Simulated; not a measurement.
**MnO, settings compared**

Run with:

```bash
dft run input.yaml --threads 1 --pin off --max-ram 2560MiB --backend cpu --events-out ev --progress --plain --runs-dir out
```

Input:

```yaml
crystal:
  lattice:
    - [4.40225651, 2.20112826, 2.20112826]
    - [2.20112826, 4.40225651, 2.20112826]
    - [2.20112826, 2.20112826, 4.40225651]
  atoms:
    - { symbol: Mn, position: [0.0, 0.0, 0.0], spin: 4.0 }
    - { symbol: Mn, position: [0.5, 0.5, 0.5], spin: -4.0 }
    - { symbol: O, position: [0.25, 0.25, 0.25] }
    - { symbol: O, position: [0.75, 0.75, 0.75] }
kpoints:
  mp_grid: { grid: [7, 7, 7], shift: [0, 0, 0] }
magnetization:
  spin_polarized: true
scf:
  occupations: { method: fermi_dirac }
hamiltonian:
  pseudopotentials: { kind: paw }
  xc: pbe
basis:
  ecutwfc: 420
output:
  forces: true
  stress: true
  eigenvalues: true
```

Origin of the cell: a known structure type with other elements, at an estimated volume, so it need not be a known compound.

The smearing width isn't typed, so it takes its default of 0.1 eV.

Output of this run (shortened):

```
SCF iter   1: F=—  HF=-8933.323867 eV  Δρ=1.16e-1  dr2=1.11e1  dr2_m=2.12e0  M=0.000 μB ∫|m|=8.784 μB
SCF iter   2: F=—  HF=-8932.471018 eV  Δρ=4.99e-2  dr2=7.15e-1  dr2_m=7.93e-1  M=0.000 μB ∫|m|=9.076 μB  defer=5
SCF iter   3: F=—  HF=-8932.403730 eV  Δρ=3.11e-2  dr2=1.48e-1  dr2_m=3.26e-1  M=0.000 μB ∫|m|=9.002 μB  defer=57
SCF iter   4: F=—  HF=-8932.608991 eV  Δρ=7.66e-3  dr2=1.20e-2  dr2_m=1.94e-2  M=0.000 μB ∫|m|=9.009 μB  defer=57
SCF iter   5: F=—  HF=-8932.632790 eV  Δρ=7.54e-4  dr2=1.54e-4  dr2_m=1.57e-4  M=0.000 μB ∫|m|=9.002 μB  defer=45
SCF iter   6: F=—  HF=-8932.634068 eV  Δρ=1.75e-4  dr2=5.29e-6  dr2_m=8.19e-6  M=0.000 μB ∫|m|=9.001 μB  defer=44
SCF iter   7: F=—  HF=-8932.634112 eV  Δρ=2.26e-5  dr2=3.98e-8  dr2_m=1.76e-7  M=0.000 μB ∫|m|=9.001 μB  defer=44
SCF iter   8: F=—  HF=-8932.634112 eV  Δρ=5.19e-6  dr2=8.58e-9  dr2_m=8.55e-9  M=0.000 μB ∫|m|=9.001 μB  defer=44
SCF iter   9: F=-8932.634112 eV  HF=-8932.634112 eV  Δρ=1.12e-6  dr2=3.95e-10  dr2_m=4.04e-10  M=0.000 μB ∫|m|=9.001 μB
SCF 1 converged in 9 iterations: F = -8932.634112 eV  dr2 = 3.95e-10
SCF converged after 9 iterations
Magnetization: 0.0000 μB (21.0000 up, 21.0000 down)
Absolute magnetization: 9.0022 μB (∫|ρ↑−ρ↓|, with the PAW one-centre terms)
Spin contamination: 4.6959 ħ² per cell (⟨S²⟩ above its minimum at these occupations)
Per-site moments (μB) at R_I (Å): [(4.024927, 0.907965), (-4.024927, 0.907965), (1.035e-16, 0.907965), (-9.394e-17, 0.907965)]
Free energy (F): -8932.634112 eV
Harris-Foulkes:  -8932.634112 eV  (|F-HF|=2.04e-10)
Internal energy: -8932.633124 eV  (E = F + TS)
E sigma→0 (E₀):  -8932.633618 eV
Entropy (-TS):   -0.000988 eV (-0.247 meV/atom)
Fermi energy:    13.899713 eV
--- Per-component energies (eV) ---
  E_band       = -474.080445
  E_kinetic    = 950.381982
  E_local      = -4396.874318  (includes V_loc(G=0)·N_el)
  E_nonlocal   = 605.562666
  E_hartree    = 1766.238611
  E_xc         = -369.797185
  E_vxc        = -472.443834  (∫ρ·V_xc dr)
  E_paw        = -2932.340765  (= ΣΔE_a)
  E_vpaw       = -693.188946  (= ΣTr[D̂ρ^β])
  E_aug_tail   = 0.004811  (compensation charges beyond the density's cutoff)
  E_ewald      = -4555.808926
  E_smearing   = -0.000988  (= −TS)
  Σ components = -8932.634112   (vs F -8932.634112, Δ=0.00e0)
--- Forces (eV/Å), atoms counted from 1 ---
  atom   1  Mn     0.000000     0.000000     0.000000
  atom   2  Mn     0.000000     0.000000    -0.000000
  atom   3  O     -0.000000    -0.000000    -0.000000
  atom   4  O      0.000000     0.000000     0.000000
  max |Σ_I F_I| component: 0.0 eV/Å
--- Stress (GPa, compression-positive) ---
        3.860179      -1.992151      -1.992151
       -1.992151       3.860179      -1.992151
       -1.992151      -1.992151       3.860179
  P = ⅓ Tr σ = 3.8602 GPa (38.602 kbar)
```

The same input was run again with these changes:

1. `basis.ecutwfc` 420 → "18.4 Ry"; `scf.eigensolver.kind` default → davidson; `basis.precision` default → f64
2. `hamiltonian.hubbard` default → { sites: [{ species: Mn, l: d, u_eff: 2.0 }], double_counting: fll }
3. `hamiltonian.pseudopotentials` { kind: paw } → { kind: nc }; `accuracy` default → low
4. `scf.mixing` default → { algorithm: anderson, beta: 1.5, ndim: 1, preconditioner: none }; `scf.max_iter` default → 80

| run | end | SCF iterations | P (GPa) | max force component (eV/Å) | moment (μB) | ΔE(σ→0) (meV/atom) |
| --- | --- | --- | --- | --- | --- | --- |
| base | converged | 9 | 3.86 | 0.000 | 0.00 | 0 |
| 1 | converged | 8 | 6.28 | 0.000 | 0.00 | 1548.77 |
| 2 | converged | 13 | 8.46 | 0.000 | 0.00 | – |
| 3 | converged | 11 | 4.22 | 0.000 | 0.00 | – |
| 4 | input refused | 0 | – | – | – | – |

Energies are compared only where functional, datasets, charge and starting cell are the same.

Not properties of the system: run 1 (too coarse or loose: `basis.ecutwfc` = "18.4 Ry"), run 3 (too coarse or loose: `accuracy` = low).

Caveats of the base run: one start, so the magnetic state may not be the lowest.

Run 1: the cutoff lies below the datasets' advice.
Run 3: the cutoff lies below the datasets' advice; the k mesh is coarse if the cell is a metal.

The base run took 5.2 s on 1 thread of Arm Neoverse V2, on a shared host, peak memory 0.39 GiB, from the program's own first density.
